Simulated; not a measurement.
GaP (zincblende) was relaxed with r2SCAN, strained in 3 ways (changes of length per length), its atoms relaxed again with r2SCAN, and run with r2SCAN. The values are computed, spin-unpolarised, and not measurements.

Biaxial -0.47 % in x and y, z held. Input:
```yaml
crystal:
  lattice:
    - [0.0, 2.712589919, 2.7253992957]
    - [2.712589919, 0.0, 2.7253992957]
    - [2.712589919, 2.712589919, 0.0]
  atoms:
    - { symbol: Ga, position: [0.0, 0.0, 0.0] }
    - { symbol: P, position: [0.25, 0.25, 0.25] }
kpoints:
  mp_grid: { grid: [8, 8, 8] }
  band_path:
    path:
      - [0.0, 0.0, 0.0]
      - [-0.5, -0.5, 0.0]
      - [-0.375, -0.375, 0.25]
      - [-0.375, 0.0, 0.375]
      - [0.0, 0.0, 0.5]
      - [-0.5, -0.25, 0.25]
      - [0.0, 0.424479, 0.424479]
    npoints: 1
hamiltonian:
  xc: r2scan
scf:
  occupations: { method: fixed }
  n_extra_bands: 4
output:
  forces: true
  stress: true
  eigenvalues: true
```

Main results, then levels in eV from the Fermi energy at the points of the path (names of the unstrained zone, bands numbered from 0):
```
Crystal: 2 atoms, lattice volume = 40.108 Å³
Basis set: ecut = 500 eV, 965 PW (Γ)
Symmetry: 8 space group operations
Space group: I-4m2 (ITA 119)
k-points: 59 of 512 (time reversal used)
Free energy (F): -4550.481633 eV
Fermi energy:    7.027635 eV
--- Stress (GPa, compression-positive) ---
        1.004057       0.000000       0.000000
        0.000000       1.004057       0.000000
        0.000000       0.000000       0.614007
  P = ⅓ Tr σ = 0.8740 GPa (8.740 kbar)
```
```tsv
point	band_6	band_7	band_8	band_9	band_10	band_11
Γ	-0.028	0.000	0.000	2.438	4.157	4.157
X	-7.035	-2.824	-2.824	1.903	2.105	11.377
U	-6.806	-4.142	-2.371	2.480	5.226	8.796
K	-6.785	-4.140	-2.406	2.437	5.169	8.781
L	-6.914	-1.216	-1.174	2.063	5.006	5.042
W	-6.794	-3.767	-3.599	5.041	5.345	6.551
(0,0.424,0.424)	-6.508	-2.759	-2.754	1.804	2.391	10.435
```

r2SCAN gives an indirect gap of 1.80 eV, from Γ to Γ–X (0.85 of the way from Γ); the least direct gap is 2.44 eV at Γ. With the atoms held, the mean pressure is +0.87 GPa (compression positive).

Isotropic +3.9 % on every length. These blocks change:
```yaml
crystal:
  lattice:
    - [0.0, 2.8316898682, 2.8316898682]
    - [2.8316898682, 0.0, 2.8316898682]
    - [2.8316898682, 2.8316898682, 0.0]
  atoms:
    - { symbol: Ga, position: [0.0, 0.0, 0.0] }
    - { symbol: P, position: [0.25, 0.25, 0.25] }
kpoints:
  mp_grid: { grid: [8, 8, 8] }
  band_path:
    path:
      - [0.0, 0.0, 0.0]
      - [-0.5, -0.5, 0.0]
      - [-0.375, -0.375, 0.25]
      - [-0.375, 0.0, 0.375]
      - [0.0, 0.0, 0.5]
      - [-0.5, -0.25, 0.25]
    npoints: 1
output:
  forces: true
  stress: true
  eigenvalues: true
  write_density: true
  write_potential: true
  elf: true
  volumetric_format: npy
```

```
Crystal: 2 atoms, lattice volume = 45.412 Å³
Basis set: ecut = 500 eV, 1139 PW (Γ)
Symmetry: 24 space group operations
Space group: F-43m (ITA 216)
k-points: 29 of 512 (time reversal used)
Free energy (F): -4550.350348 eV
Fermi energy:    5.527194 eV
--- Stress (GPa, compression-positive) ---
       -7.784429       0.000000       0.000000
        0.000000      -7.784429       0.000000
        0.000000       0.000000      -7.784429
  P = ⅓ Tr σ = -7.7844 GPa (-77.844 kbar)
```
```tsv
point	band_6	band_7	band_8	band_9	band_10	band_11
Γ	0.000	0.000	0.000	1.375	4.181	4.181
X	-6.434	-2.415	-2.415	2.116	2.148	10.424
U	-6.250	-3.499	-2.025	2.531	4.937	8.318
K	-6.250	-3.499	-2.025	2.531	4.937	8.318
L	-6.222	-1.008	-1.008	1.666	5.043	5.043
W	-6.259	-3.190	-3.015	4.760	4.984	6.213
```

r2SCAN gives a direct gap of 1.38 eV at Γ. At this geometry r2SCAN finds -7.78 GPa, compression counted positive: its own equilibrium volume is smaller.

Epitaxial -3.24 % in the plane normal to [111], free normal strain +1.47 %. These blocks change:
```yaml
crystal:
  lattice:
    - [0.0855334038, 2.7226297623, 2.7226297623]
    - [2.7226297623, 0.0855334038, 2.7226297623]
    - [2.7226297623, 2.7226297623, 0.0855334038]
  atoms:
    - { symbol: Ga, position: [0.0022775883, 0.0022775883, 0.0022775883] }
    - { symbol: P, position: [0.2477224117, 0.2477224117, 0.2477224117] }
kpoints:
  mp_grid: { grid: [8, 8, 8] }
  band_path:
    path:
      - [0.0, 0.0, 0.0]
      - [-0.5, -0.5, 0.0]
      - [-0.375, -0.375, 0.25]
      - [-0.375, 0.0, 0.375]
      - [0.0, 0.0, 0.5]
      - [-0.5, -0.25, 0.25]
      - [0.0, 0.5, 0.5]
    npoints: 1
```

```
Crystal: 2 atoms, lattice volume = 38.463 Å³
Basis set: ecut = 500 eV, 965 PW (Γ)
Symmetry: 6 space group operations
Space group: R3m (ITA 160)
k-points: 65 of 512 (time reversal used)
Free energy (F): -4550.423418 eV
Fermi energy:    7.727422 eV
--- Stress (GPa, compression-positive) ---
        5.078335      -2.532742      -2.532742
       -2.532742       5.078335      -2.532742
       -2.532742      -2.532742       5.078335
  P = ⅓ Tr σ = 5.0783 GPa (50.783 kbar)
```
```tsv
point	band_6	band_7	band_8	band_9	band_10	band_11
Γ	-0.469	0.000	0.000	2.403	3.887	4.205
X	-7.368	-3.351	-2.931	1.453	2.074	11.359
U	-7.138	-4.582	-2.474	2.521	4.722	8.770
K	-7.122	-4.455	-2.855	1.998	5.499	8.341
L	-7.281	-1.613	-1.359	1.860	4.695	4.881
W	-7.123	-4.141	-3.932	4.733	5.369	6.298
(0,1/2,1/2)	-7.368	-3.351	-2.931	1.453	2.074	11.359
```

The r2SCAN gap is indirect, 1.45 eV (Γ to X), below the direct gap of 2.40 eV at Γ. The mean pressure at these positions is +5.08 GPa, compression counted positive.

Timing: 3 timed runs behind this (r2SCAN single point; inputs of 2 atoms) took 3 to 5.1 s of wall time each, on 4 threads of Arm Neoverse N1. Launch command: `dft run input.yaml --threads 4 --pin off --max-ram 3686MiB --backend cpu --events-out ev --progress --plain --runs-dir out`. The hosts were shared, and the program was a development build.
